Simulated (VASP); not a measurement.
# Mg2ZnO3 (Cmc2_1) in VASP: a series of runs

Runs on Mg2ZnO3. Level: PBE. Tasks: equation of state.

Everything below comes from runs of VASP 6.6.1. Logs are shortened: lines on timing, memory, paths and dates and some standing lists are left out, and cuts for length are marked.

**1. The structure**

Symmetry: Cmc2_1, No. 36, orthorhombic system. The conventional cell has a = 9.872 Å, b = 5.702 Å, c = 5.214 Å, α = 90.00°, β = 90.00°, γ = 90.00°. Mg (site symmetry 1) is surrounded by 4 O at 1.98 to 2.00 Å. Zn (site symmetry m) has 4 O at 2.01 to 2.02 Å as nearest neighbours. Around O (site symmetry 1) lie 3 Mg at 1.99 to 2.00 Å and 1 Zn at 2.01 Å. Around O (site symmetry m) lie 2 Mg at 1.98 Å and 2 Zn at 2.01 to 2.02 Å.

The cell was built by a generator and needn't be a form met in nature.

**2. Equation of state, PBE, 12.23 Å³/atom**

Contents of INCAR:

```
PREC = Accurate
ENCUT = 520
EDIFF = 1E-6
ISMEAR = 0
SIGMA = 0.03
LREAL = False
LASPH = True
NELM = 100
ALGO = Normal
ISIF = 4
LWAVE = False
LCHARG = False
GGA = PE
IBRION = 2
NSW = 30
EDIFFG = -0.02
KPAR = 4
```

Contents of KPOINTS:

```
Automatic mesh
0
Gamma
  6 6 6
```

Contents of POSCAR:

```
Mg2ZnO3
1.0
    4.9361200000     -2.8509400000      0.0000000000
    4.9361200000      2.8509400000      0.0000000000
    0.0000000000      0.0000000000      5.2144700000
Mg Zn O
4 2 6
Direct
    0.8341610000      0.4988120000      0.4995100000
    0.4988120000      0.8341610000      0.9995100000
    0.1658390000      0.5011880000      0.9995100000
    0.5011880000      0.1658390000      0.4995100000
    0.1679180000      0.8320820000      0.4964930000
    0.8320820000      0.1679180000      0.9964930000
    0.5045570000      0.8324910000      0.3823090000
    0.1675090000      0.4954430000      0.3823090000
    0.8313330000      0.1686670000      0.3848060000
    0.8324910000      0.5045570000      0.8823090000
    0.4954430000      0.1675090000      0.8823090000
    0.1686670000      0.8313330000      0.8848060000
```

Potentials or basis: VASP PAW PBE potentials, release 64 (Mg, Zn, O).

Started as:

```bash
> cat potpaw_PBE.64/Mg/POTCAR potpaw_PBE.64/Zn/POTCAR potpaw_PBE.64/O/POTCAR > POTCAR
> mpirun -np 4 vasp_std > vasp.out
```

OUTCAR:

```text
PREC = Accurate
   ENCUT = 520
   EDIFF = 1E-6
   ISMEAR = 0
   LREAL = False
   LASPH = True
   NELM = 100
   ISIF = 4
   GGA = PE
   IBRION = 2
   NSW = 30
   EDIFFG = -0.02

 ion  position               nearest neighbor table
   1  0.834  0.499  0.500-   9 1.98   8 1.99   7 1.99  10 2.00   6 3.21   3 3.22   3 3.22   2 3.23
                             2 3.23   6 3.23   4 3.29   5 3.29   5 3.29   5 3.29   4 3.29   4 3.29
   2  0.499  0.834  1.000-  12 1.98  11 1.99  10 1.99   7 2.00   5 3.21   4 3.22   4 3.22   1 3.23
                             1 3.23   5 3.23   3 3.29   6 3.29   6 3.29   6 3.29   3 3.29   3 3.29
   3  0.166  0.501  1.000-  12 1.98  10 1.99  11 1.99   8 2.00   5 3.21   1 3.22   1 3.22   4 3.23
                             4 3.23   5 3.23   2 3.29   6 3.29   6 3.29   6 3.29   2 3.29   2 3.29
   4  0.501  0.166  0.500-   9 1.98   7 1.99   8 1.99  11 2.00   6 3.21   2 3.22   2 3.22   3 3.23
                             3 3.23   6 3.23   1 3.29   5 3.29   5 3.29   5 3.29   1 3.29   1 3.29
   5  0.168  0.832  0.496-   9 2.01   8 2.01   7 2.01  12 2.02   2 3.21   3 3.21   2 3.23   3 3.23
                             1 3.29   4 3.29   1 3.29   4 3.29   1 3.29   4 3.29
   6  0.832  0.168  0.996-  12 2.01  11 2.01  10 2.01   9 2.02   1 3.21   4 3.21   1 3.23   4 3.23
                             2 3.29   3 3.29   3 3.29   2 3.29   3 3.29   2 3.29
   7  0.505  0.832  0.382-   4 1.99   1 1.99   2 2.00   5 2.01
   8  0.168  0.495  0.382-   1 1.99   4 1.99   3 2.00   5 2.01
   9  0.831  0.169  0.385-   1 1.98   4 1.98   5 2.01   6 2.02
  10  0.832  0.505  0.882-   3 1.99   2 1.99   1 2.00   6 2.01
  11  0.495  0.168  0.882-   2 1.99   3 1.99   4 2.00   6 2.01
  12  0.169  0.831  0.885-   2 1.98   3 1.98   6 2.01   5 2.02

  LATTYP: Found a base centered orthorhombic cell.
 ALAT       =     5.7018800000
 B/A-ratio  =     1.7314008713
 C/A-ratio  =     0.9145176679

  Lattice vectors:

 A1 = (  -4.9361200000,  -2.8509400000,   0.0000000000)
 A2 = (   4.9361200000,  -2.8509400000,   0.0000000000)
 A3 = (   0.0000000000,   0.0000000000,   5.2144700000)

Analysis of symmetry for initial positions (statically):
=====================================================================
 Subroutine PRICEL returns:
 Original cell was already a primitive cell.

 Routine SETGRP: Setting up the symmetry group for a
 base centered orthorhombic supercell.

 Subroutine GETGRP returns: Found  4 space group operations
 (whereof  2 operations were pure point group operations)
 out of a pool of  8 trial point group operations.

The static configuration has the point symmetry C_1h.
 The point group associated with its full space group is C_2v.

Analysis of symmetry for dynamics (positions and initial velocities):
=====================================================================
 Subroutine PRICEL returns:
 Original cell was already a primitive cell.

 Routine SETGRP: Setting up the symmetry group for a
 base centered orthorhombic supercell.

 Subroutine GETGRP returns: Found  4 space group operations
 (whereof  2 operations were pure point group operations)
 out of a pool of  8 trial point group operations.

The dynamic configuration has the point symmetry C_1h.
 The point group associated with its full space group is C_2v.

 Subroutine INISYM returns: Found  4 space group operations
 (whereof  2 operations are pure point group operations),
 and found     1 'primitive' translations

----------------------------------------------------------------------------------------

                                     Primitive cell

  volume of cell :     146.7621

  direct lattice vectors                    reciprocal lattice vectors
     4.936120000 -2.850940000  0.000000000     0.101294134 -0.175380752  0.000000000
     4.936120000  2.850940000  0.000000000     0.101294134  0.175380752  0.000000000
     0.000000000  0.000000000  5.214470000     0.000000000  0.000000000  0.191774044

  length of vectors
     5.700275391  5.700275391  5.214470000     0.202531256  0.202531256  0.191774044

  position of ions in fractional coordinates (direct lattice)
     0.834161000  0.498812000  0.499510000
     0.498812000  0.834161000  0.999510000
     0.165839000  0.501188000  0.999510000
     0.501188000  0.165839000  0.499510000
     0.167918000  0.832082000  0.496493000
     0.832082000  0.167918000  0.996493000
     0.504557000  0.832491000  0.382309000
[... 35 lines left out ...]

  Length of vectors
     0.033755209  0.033755209  0.031962341

  Shift w.r.t. Gamma in fractional coordinates (k-lattice)
     0.000000000  0.000000000  0.000000000

 Subroutine IBZKPT returns following result:
 ===========================================

 Found     52 irreducible k-points:

 Following reciprocal coordinates:
            Coordinates               Weight
  0.000000  0.000000  0.000000      1.000000
  0.166667  0.000000  0.000000      4.000000
  0.333333  0.000000  0.000000      4.000000
  0.500000 -0.000000  0.000000      2.000000
  0.166667  0.166667  0.000000      2.000000
  0.333333  0.166667  0.000000      4.000000
[... 16 lines left out ...]
  0.333333  0.333333  0.166667      4.000000
  0.500000  0.333333  0.166667      8.000000
 [... further k-points ...]
   k-points           NKPTS =     52   k-points in BZ     NKDIM =     52   number of bands    NBANDS=     41
   number of dos      NEDOS =    301   number of ions     NIONS =     12
   total plane-waves  NPLWV =  70560
   dimension x,y,z NGX =    42 NGY =   42 NGZ =   40
   dimension x,y,z NGXF=    84 NGYF=   84 NGZF=   80
   ions per type =               4   2   6
   NGX,Y,Z   is equivalent  to a cutoff of  12.25, 12.25, 12.75 a.u.
   NGXF,Y,Z  is equivalent  to a cutoff of  24.50, 24.50, 25.51 a.u.
 SYSTEM =  unknown system
   PREC   = accura    normal or accurate (medium, high low for compatibility)
   ISTART =      0    job   : 0-new  1-cont  2-samecut
   ICHARG =      2    charge: 1-file 2-atom 10-const
   ISPIN  =      1    spin polarized calculation?
   LNONCOLLINEAR =      F non collinear calculations
   LSORBIT =      F    spin-orbit coupling
   LASPH  =      T    aspherical Exc in radial PAW
   ENCUT  =  520.0 eV  38.22 Ry    6.18 a.u.  10.60 10.60  9.70*2*pi/ulx,y,z
   NELM   =    100;   NELMIN=  2; NELMDL= -5     # of ELM steps
   EDIFF  = 0.1E-05   stopping-criterion for ELM
   LREAL  =      F    real-space projection
   EDIFFG = -.2E-01   stopping-criterion for IOM
   NSW    =     30    number of steps for IOM
   IBRION =      2    ionic relax: 0-MD 1-quasi-New 2-CG
   NFREE  =      1    steps in history (QN), initial steepest desc. (CG)
   ISIF   =      4    stress and relaxation
   ISYM   =      2    0-nonsym 1-usesym 2-fastsym
   POTIM  = 0.5000    time-step for ionic-motion
   TEBEG  =    0.0;   TEEND  =   0.0 temperature during run
   PSTRESS=    0.0 pullay stress
   NELECT =      68.0000    total number of electrons
   NUPDOWN=      -1.0000    fix difference up-down
   EMIN   =  10.00;   EMAX   =-10.00  energy-range for DOS
   EFERMI =   0.00;   METHOD = LEGACY
   ISMEAR =     0;   SIGMA  =   0.03  broadening in eV -4-tet -1-fermi 0-gaus
   EFERMI_NEDOS =   21; number of points for ismear=-14 and -15
   IALGO  =     38    algorithm
   IMIX   =      4    mixing-type and parameters
     AMIX     =   0.40;   BMIX     =  1.00
     AMIX_MAG =   1.60;   BMIX_MAG =  1.00
  volume/ion in A,a.u.               =      12.23        82.53
  Fermi-wavevector in a.u.,A,eV,Ry     =   1.266795  2.393896 21.834230  1.604771
  Thomas-Fermi vector in A             =   2.399977
   LORBIT       =      0    0 simple, 1 ext, 2 COOP (PROOUT), +10 PAW based schemes
   GGA     = PE    functional components
   LHFCALC =     F    Hartree Fock is set to
   AEXX    =    0.0000 exact exchange contribution
   IVDW    =     0    specifies the selected vdW correction
   LEPSILON=     F    determine dielectric tensor
   LRPA    =     F    only Hartree local field effects (RPA)
 conjugate gradient relaxation of ions
 non-spin polarized calculation
 Gauss-broadening in eV      SIGMA  =   0.03
  energy-cutoff  :      520.00
  volume of cell :      146.76
 maximum number of plane-waves:      3973
   NGX = 21   NGY = 21   NGZ = 19

 number of electron      68.0000035 magnetization

 Free energy of the ion-electron system (eV)
  ---------------------------------------------------
  ext. energy  EPLUGINS =         0.00000000
  ---------------------------------------------------
  free energy    TOTEN  =       -65.01421956 eV

  energy without entropy =      -65.01421956  energy(sigma->0) =      -65.01421956

 E-fermi :   1.0351     XC(G=0):  -9.9770

 val. band max:        0.8471358303   @ k =   0.0000   0.0000   0.0000
 cond. band min:       3.3461082440   @ k =   0.0000   0.0000   0.0000
 fundamental gap:      2.4989724137
 Fermi energy:         1.0350911697

 k-point     1 :       0.0000    0.0000    0.0000
  band No.  band energies     occupation
      1     -15.7698      2.00000
      2     -15.1190      2.00000
      3     -15.0307      2.00000
      4     -14.9904      2.00000
      5     -14.9412      2.00000
      6     -14.9377      2.00000
[... 1045 lines left out ...]
     40       8.9782      0.00000
     41       9.4794      0.00000

 [... further k-points ...]

------------------------ aborting loop because EDIFF is reached ----------------------------------------

  FORCE on cell =-STRESS in cart. coord.  units (eV):
  Direction    XX          YY          ZZ          XY          YZ          ZX
  --------------------------------------------------------------------------------------
  -------------------------------------------------------------------------------------
  Total        0.0612196     -0.0001923     -0.0318417      0.0000000      0.0000000      0.0000000
  in kB        0.6683244     -0.0020990     -0.3476101      0.0000000      0.0000000      0.0000000
  external PRESSURE =       0.1062051 kB  Pullay stress =       0.0000000 kB

 VOLUME and BASIS-vectors are now :
 -----------------------------------------------------------------------------
  energy-cutoff  :      520.00
  volume of cell :      146.76
      direct lattice vectors                 reciprocal lattice vectors
     4.936120000 -2.850940000  0.000000000     0.101294134 -0.175380752  0.000000000
     4.936120000  2.850940000  0.000000000     0.101294134  0.175380752  0.000000000
     0.000000000  0.000000000  5.214470000     0.000000000  0.000000000  0.191774044

 POSITION                                       TOTAL-FORCE (eV/Angst)
 -----------------------------------------------------------------------------------
      6.57971     -0.95606      2.60468        -0.004392     -0.002580     -0.008839
      6.57971      0.95606      5.21191        -0.004392      0.002580     -0.008839
      3.29253      0.95606      5.21191         0.004392      0.002580     -0.008839
      3.29253     -0.95606      2.60468         0.004392     -0.002580     -0.008839
      4.93612      1.89349      2.58895         0.000000     -0.002420      0.005100
      4.93612     -1.89349      5.19618         0.000000      0.002420      0.005100
      6.59983      0.93492      1.99354         0.002555     -0.002531      0.004191
      3.27241      0.93492      1.99354        -0.002555     -0.002531      0.004191
      4.93612     -1.88922      2.00656         0.000000     -0.000787      0.004196
      6.59983     -0.93492      4.60077         0.002555      0.002531      0.004191
      3.27241     -0.93492      4.60077        -0.002555      0.002531      0.004191
      4.93612      1.88922      4.61379         0.000000      0.000787      0.004196
 -----------------------------------------------------------------------------------
    total drift:                                0.000001      0.000000     -0.001936

  FREE ENERGIE OF THE ION-ELECTRON SYSTEM (eV)
  ---------------------------------------------------
  free  energy   TOTEN  =       -65.0142195553 eV

  energy  without entropy=      -65.0142195553  energy(sigma->0) =      -65.01421956

 reached required accuracy - stopping structural energy minimisation
```

Wall time 72 s (4 MPI ranks of Intel Xeon Platinum 8559C (Emerald Rapids), shared host); peak memory 0.42 GiB.

Results:

| Property | Result |
| --- | --- |
| Free energy | -65.0142 eV |
| Pressure | 0.0 GPa |
| Largest force | 0.010 eV/Å |
| Band gap on the k mesh | 2.50 eV, direct |

**3. Equation of state, PBE, 11.86 Å³/atom (volume scaled by 0.97)**

INCAR is that of step 2.

KPOINTS is that of step 2.

POSCAR: that of step 2 with these lines changed.

```diff
@@ -2,5 +2,5 @@
 1.0
-    4.9361200000     -2.8509400000      0.0000000000
-    4.9361200000      2.8509400000      0.0000000000
-    0.0000000000      0.0000000000      5.2144700000
+    4.8862567929     -2.8221406573      0.0000000000
+    4.8862567929      2.8221406573      0.0000000000
+    0.0000000000      0.0000000000      5.1617949845
 Mg Zn O
```

Potentials or basis: VASP PAW PBE potentials, release 64 (Mg, Zn, O).

Started as:

```bash
> cat potpaw_PBE.64/Mg/POTCAR potpaw_PBE.64/Zn/POTCAR potpaw_PBE.64/O/POTCAR > POTCAR
> mpirun -np 4 vasp_std > vasp.out
```

Run time: 2.6 min. Hardware: 4 MPI ranks of Intel Xeon Platinum 8559C (Emerald Rapids), shared host; peak memory 0.44 GiB.

The run converged. Its results:

| Quantity | Value |
| --- | --- |
| Free energy | -64.9576 eV |
| Pressure | 3.9 GPa |
| Largest force | 0.017 eV/Å |
| Band gap on the k mesh | 2.62 eV, direct |

**4. Equation of state, PBE, 12.60 Å³/atom (volume scaled by 1.03)**

INCAR is that of step 3.

KPOINTS is that of step 3.

POSCAR: that of step 3 with these lines changed.

```diff
@@ -2,5 +2,5 @@
 1.0
-    4.8862567929     -2.8221406573      0.0000000000
-    4.8862567929      2.8221406573      0.0000000000
-    0.0000000000      0.0000000000      5.1617949845
+    4.9849956539     -2.8791689646      0.0000000000
+    4.9849956539      2.8791689646      0.0000000000
+    0.0000000000      0.0000000000      5.2661017737
 Mg Zn O
```

Started as:

```bash
> cat potpaw_PBE.64/Mg/POTCAR potpaw_PBE.64/Zn/POTCAR potpaw_PBE.64/O/POTCAR > POTCAR
> mpirun -np 4 vasp_std > vasp.out
```

It took 82 s on 4 MPI ranks of Intel Xeon Platinum 8559C (Emerald Rapids), shared host; peak memory 0.48 GiB.

It converged, with:

| Quantity | Value |
| --- | --- |
| Free energy | -64.9714 eV |
| Pressure | -3.4 GPa |
| Largest force | 0.018 eV/Å |
| Band gap on the k mesh | 2.39 eV, direct |

**5. Equation of state, PBE, 11.50 Å³/atom (volume scaled by 0.94)**

INCAR is that of step 4.

KPOINTS is that of step 4.

POSCAR: that of step 4 with these lines changed.

```diff
@@ -2,5 +2,5 @@
 1.0
-    4.9849956539     -2.8791689646      0.0000000000
-    4.9849956539      2.8791689646      0.0000000000
-    0.0000000000      0.0000000000      5.2661017737
+    4.8353545830     -2.7927412208      0.0000000000
+    4.8353545830      2.7927412208      0.0000000000
+    0.0000000000      0.0000000000      5.1080223763
 Mg Zn O
```

Started as:

```bash
> cat potpaw_PBE.64/Mg/POTCAR potpaw_PBE.64/Zn/POTCAR potpaw_PBE.64/O/POTCAR > POTCAR
> mpirun -np 4 vasp_std > vasp.out
```

Wall time 4.9 min (4 MPI ranks of Intel Xeon Platinum 8559C (Emerald Rapids), shared host); peak memory 0.43 GiB.

It converged, with:

| Quantity | Value |
| --- | --- |
| Free energy | -64.7858 eV |
| Pressure | 8.4 GPa |
| Largest force | 0.009 eV/Å |
| Band gap on the k mesh | 2.73 eV, direct |

**6. Equation of state, PBE, 12.96 Å³/atom (volume scaled by 1.06)**

INCAR is that of step 5.

KPOINTS is that of step 5.

POSCAR: that of step 5 with these lines changed.

```diff
@@ -2,5 +2,5 @@
 1.0
-    4.8353545830     -2.7927412208      0.0000000000
-    4.8353545830      2.7927412208      0.0000000000
-    0.0000000000      0.0000000000      5.1080223763
+    5.0329312450     -2.9068549800      0.0000000000
+    5.0329312450      2.9068549800      0.0000000000
+    0.0000000000      0.0000000000      5.3167404741
 Mg Zn O
```

Potentials or basis: VASP PAW PBE potentials, release 64 (Mg, Zn, O).

Started as:

```bash
> cat potpaw_PBE.64/Mg/POTCAR potpaw_PBE.64/Zn/POTCAR potpaw_PBE.64/O/POTCAR > POTCAR
> mpirun -np 4 vasp_std > vasp.out
```

Wall time 2 min (4 MPI ranks of Intel Xeon Platinum 8559C (Emerald Rapids), shared host); peak memory 0.49 GiB.

The run converged. Its results:

```
Free energy            : -64.8437 eV
Pressure               : -6.2 GPa
Largest force          : 0.020 eV/Å
Band gap on the k mesh : 2.28 eV, direct
```
